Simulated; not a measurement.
Structures of P3Pb: which is lowest?

Plane-wave DFT with scalar-relativistic PAW potentials, cutoff 420 eV, Γ-centred meshes chosen by cell and gap, Gaussian smearing with energies taken to zero width. Every cell was relaxed (cell and atoms) in a run of its own, within the symmetry of its start. Functional: PBE.

Relaxed structures (starts from databases or built by putting these elements on another compound's sites):
A. Pm-3m, 4 atoms in the computed cell, a = 4.291 Å; sites (symmetry × multiplicity) P 4/mm.m × 3, Pb m-3m × 1; start: built
B. Fm-3m, 4 atoms in the computed cell, a = 6.730 Å; sites (symmetry × multiplicity) P -43m × 8 + m-3m × 4, Pb m-3m × 4; start: built
C. P6_3/mmc, 8 atoms in the computed cell, a = 4.896 Å, c = 9.564 Å; sites (symmetry × multiplicity) P -6m2 × 2 + 3m. × 4, Pb -6m2 × 2; start: built

**Question.** Rank them by energy. Could pressure change the order?

**Answer.**
| structure | group | E − E(lowest) (meV/atom) | V (Å³/atom) | gap on mesh (eV) |
| --- | --- | --- | --- | --- |
| B | Fm-3m | 0.0 | 19.05 | 0.00 |
| C | P6_3/mmc | 9.9 | 24.82 | 0.00 |
| A | Pm-3m | 42 | 19.75 | 0.00 |

B is lowest, 10 meV/atom under C. The lowest is also the densest of these, so pressure wouldn't bring one of the others in at first order. Other structures may lie lower than all of these, and vibrations aren't counted.

Spin-orbit coupling is left out, which matters for the bands of heavy elements. For Tl, Pb and Bi spin-orbit coupling shifts energies too.

Timing: 3 timed runs behind this (PBE cell relaxation; inputs of 4 to 8 atoms) took 27 s to 2.2 min of wall time each, on one thread of Intel Xeon Platinum 8488C (Sapphire Rapids). Launch command: `dft run input.yaml --threads 1 --pin off --max-ram 2560MiB --backend cpu --events-out ev --progress --plain --runs-dir out`. The hosts were shared with other jobs. The program was a development build.
